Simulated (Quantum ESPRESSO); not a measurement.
The system is Ta3H.

```
CELL_PARAMETERS angstrom
-2.57402 2.57402 2.57402
2.57402 -2.57402 2.57402
2.57402 2.57402 -2.57402
ATOMIC_POSITIONS crystal
Ta 0.50000 0.50000 0.00000
Ta 0.50000 0.00000 0.50000
Ta 0.00000 0.50000 0.50000
H 0.00000 0.00000 0.00000
```

The cell was built by a generator and needn't be a form met in nature.

Base run:

```yaml
Program: Quantum ESPRESSO 7.5
Functional: PBEsol
Potentials_or_basis: SSSP 1.3 efficiency PBE
Cutoff: 816 eV
Density_cutoff: 6531 eV
k_mesh: 7 × 7 × 7
Occupations: fermi-dirac, width 0.05 eV
Spin: no spin polarisation
Hubbard_terms: Ta d U = 5 eV
```

Its results: band gap on the k mesh none (metal or under the smearing width); pressure 3.0 GPa.

Task: After a change of settings the same cell gave: band gap on the k mesh none (metal or under the smearing width); pressure -0.9 GPa. Which change was it?
A. hubbard terms from Ta d U = 5 eV to Ta d U = 3 eV
B. hubbard terms from Ta d U = 5 eV to none
C. hubbard terms from Ta d U = 5 eV to Ta d U = 8 eV

Result: A.

Caveats: the potentials were made for another functional, which shifts forces and pressure; U without spin polarisation on a metal has little footing; the U is typed as a test and isn't derived for this compound.

Wall-clock times with 4 atoms in the input: PBEsol single point, 36 s; PBEsol+U single point (7 runs), 61 s to 1.7 min each. They ran on one thread of Intel Xeon 6975P-C (Granite Rapids). Launch command of the longest: `OMP_NUM_THREADS=1 pw.x -in pw.in > pw.out`. The times give a sense of scale, and aren't a controlled comparison. The hosts were shared with other jobs, which can slow a run.
